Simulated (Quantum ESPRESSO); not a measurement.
Here is a Quantum ESPRESSO 7.5 calculation.

pw.in

```
&CONTROL
  calculation = 'scf'
  prefix = 'pwscf'
  outdir = './tmp'
  pseudo_dir = './pseudo'
  tprnfor = .true.
  tstress = .true.
  disk_io = 'nowf'
/
&SYSTEM
  ibrav = 0
  nat = 4
  ntyp = 3
  ecutwfc = 60
  ecutrho = 440
  nbnd = 24
  occupations = 'smearing'
  smearing = 'fd'
  degauss = 0.00367493
/
&ELECTRONS
  conv_thr = 8d-10
  electron_maxstep = 120
  mixing_beta = 0.5
/
ATOMIC_SPECIES
Na    22.9898 na_pbe_v1.5.uspp.F.UPF
Sc    44.9559 Sc_ONCV_PBE-1.0.oncvpsp.upf
Te   127.6000 Te_pbe_v1.uspp.F.UPF
CELL_PARAMETERS angstrom
   4.3470733200    0.0000000000    0.0000000000
  -2.1735366600    3.7646759300    0.0000000000
   0.0000000000    0.0000000000    5.9641319800
ATOMIC_POSITIONS crystal
Na     0.6666666700    0.3333333300    0.0000000000
Sc     0.0000000000    0.0000000000    0.5000000000
Te     0.3333333300    0.6666666700    0.2563116600
Te     0.3333333300    0.6666666700    0.7436883400
K_POINTS automatic
7 7 5 0 0 0
```

Potentials or basis: SSSP 1.3 efficiency PBE.

Run with:

```bash
$ OMP_NUM_THREADS=1 pw.x -in pw.in > pw.out
```

Problem. Predict the band gap on the k mesh.

Solution. None (metal or under the smearing width).

Problem. What does it give for the largest force?

Solution. 0.695 eV/Å.

Forces in eV/Å, atoms in the order of the input:
```
Na   0.000  0.000  0.000
Sc   0.000  0.000  0.000
Te   0.000  0.000 -0.695
Te   0.000  0.000  0.695
```

The run has no spin-orbit coupling, so splittings on Te are missing.

Run time: the PBE single point behind this (4 atoms in its input) took 49 s (wall time) on one thread of AMD EPYC 7R43 (Zen 3). The host was shared with other jobs.
